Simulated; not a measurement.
# RaS (zincblende): equation of state and elastic constants

The task here is to estimate one member of a computed series from the others.

Program: an electronic-structure code. Level of theory: DFT PBE, scalar-relativistic, plane waves, PAW. These are calculated values, not measurements.

2 further runs of the same task are left out: 2 that didn't finish.

## The structure to begin with

The structure is cubic, space group F-43m (No. 216). Conventional cell: a = 7.241 Å, b = 7.241 Å, c = 7.241 Å, α = 90.00°, β = 90.00°, γ = 90.00°. Ra (site symmetry -43m) has 4 S at 3.14 Å as nearest neighbours. Around S (site symmetry -43m) lie 4 Ra at 3.14 Å.

As a file:

```
CELL_PARAMETERS angstrom
0.00000 3.62073 3.62073
3.62073 0.00000 3.62073
3.62073 3.62073 0.00000
ATOMIC_POSITIONS crystal
Ra 0.00000 0.00000 0.00000
S 0.25000 0.25000 0.25000
```

An earlier run at PBE left this cell at 47.467 Å³/atom and 0.00 GPa (6×6×6 mesh).

Volume factors to run: 0.980, 1.020, 0.960, 1.040, 1.070, 1.100, 0.945.

The first run:

The input, input.yaml:

```yaml
crystal:
  lattice:
    - [0.0, 3.5964338524, 3.5964338524]
    - [3.5964338524, 0.0, 3.5964338524]
    - [3.5964338524, 3.5964338524, 0.0]
  atoms:
    - { symbol: Ra, position: [0.0, 0.0, 0.0] }
    - { symbol: S, position: [0.25, 0.25, 0.25] }
basis:
  ecutwfc: 600
  ecutrho_ratio: 5
kpoints:
  mp_grid: { grid: [6, 6, 6] }
hamiltonian:
  xc: pbe
scf:
  occupations: { method: gaussian, width: 0.05 }
output:
  forces: true
  stress: true
  eigenvalues: true
```

The run is started by

```console
$ dft run input.yaml --threads 2 --pin off --max-ram 3072MiB --backend cpu --events-out ev --progress --plain --runs-dir out
```

Among the steps run: Volume × 0.980; Volume × 1.020; Volume × 0.960; At 1.040 of the relaxed volume; At 1.070 of the relaxed volume; Scaling the volume by 1.100; Scaling the volume by 0.945.

One table of the session follows, with a row left open; its other results are not shown here.

It belongs to the step «The fit». 

| volume (Å³/atom) | energy (meV/atom) | pressure (GPa) | gap (eV) |
| --- | --- | --- | --- |
| 44.856 | 12.47 | 1.61 | 2.21 |
| 45.568 | 6.42 | 1.12 | 2.20 |
| 46.517 | ? | ? | ? |
| 47.467 | 0.00 | 0.00 | 2.17 |
| 48.416 | 1.46 | -0.48 | 2.14 |
| 49.365 | 5.62 | -0.92 | 2.12 |
| 50.789 | 16.39 | -1.49 | 2.09 |
| 52.214 | 31.89 | -1.98 | 2.05 |

Q: Estimate the row for volume (Å³/atom) = 46.517 from the others.

Worked estimate for «energy (meV/atom)». A straight line through the neighbours (45.568, 6.42) and (47.467, 0.00) gives 6.42 + (0.00 − 6.42) × (46.517 − 45.568) / (47.467 − 45.568) = 3.21; a parabola fitted to 4 rows on both sides gives 1.58.

**Answer.** energy (meV/atom): 1.55; pressure (GPa): 0.53; gap (eV): 2.18. In «energy (meV/atom)» the line misses by +1.66 and the parabola by +0.03.

Wall-clock times with 2 atoms in the input, where recorded: PBE single point (8 runs), 2.4 to 14 s each; PBE elastic-constant run, 55 s. They ran on 2 threads (processor not recorded). The times give a sense of scale, and aren't a controlled comparison. The program was a development build.
